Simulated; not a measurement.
BeCd₃Te₄ polymorphs, one row open

Level of theory: DFT PBE, scalar-relativistic, plane waves, PAW. Settings: cutoff 420 eV, Γ-centred meshes spaced at most about 0.3 Å⁻¹ (2π included), Gaussian smearing. No spin polarisation.

All energies are static (0 K, no zero-point motion). Rows are sorted by volume; energies count from the lowest form computed. Coordination counts Te atoms around Be and Cd (those within 1.25 times the shortest such distance or 1.15 times the sum of covalent radii; a plus sign parts nearer from farther groups).

```
row    form    source  atoms  coordination  V (Å³/atom)  gap on mesh (eV)  ΔE (meV/atom)
  1  Pmn2_1  invented     16    Be 4, Cd 4         32.2              1.08              0
  2   I-42m  invented      8    Be 4, Cd 4         32.2              1.07              1
  3    Pmm2  invented      8    Be 4, Cd 4         32.4              0.96             17
  4   P-43m  invented      8    Be 4, Cd 4         32.4              1.11              ?
  5   P-4m2  invented      8    Be 4, Cd 4         32.5              0.94             33
  6    P3m1  invented      8  Be 1+3, Cd 4         32.8              0.89             61
```

The cell of row 4:

```
CELL_PARAMETERS angstrom
6.37505 0.00000 0.00000
0.00000 6.37505 0.00000
0.00000 0.00000 6.37505
ATOMIC_POSITIONS crystal
Be 0.00000 0.00000 0.00000
Cd 0.50000 0.00000 0.50000
Cd 0.00000 0.50000 0.50000
Cd 0.50000 0.50000 0.00000
Te 0.22653 0.77347 0.77347
Te 0.77347 0.77347 0.22653
Te 0.77347 0.22653 0.77347
Te 0.22653 0.22653 0.22653
```

**Question.** Estimate the missing energy, and say where the row ranks.

**Answer.** 15 meV/atom, which puts it above row 2 and level, within the accuracy, with row 3. Counting Te atoms around Be and Cd, row 4 and the lowest form (row 1) both have Be 4, Cd 4.

An observed structure of this formula, if there is one, may be missing.

Spin–orbit coupling, which can matter for Te, is left out. Kohn–Sham gaps at this level usually fall short of measured ones. The missing spin–orbit coupling can work the other way here. Cells relaxed within their symmetry can be saddle points. Some candidate types were left out of the draw beforehand, so a known form may be missing.
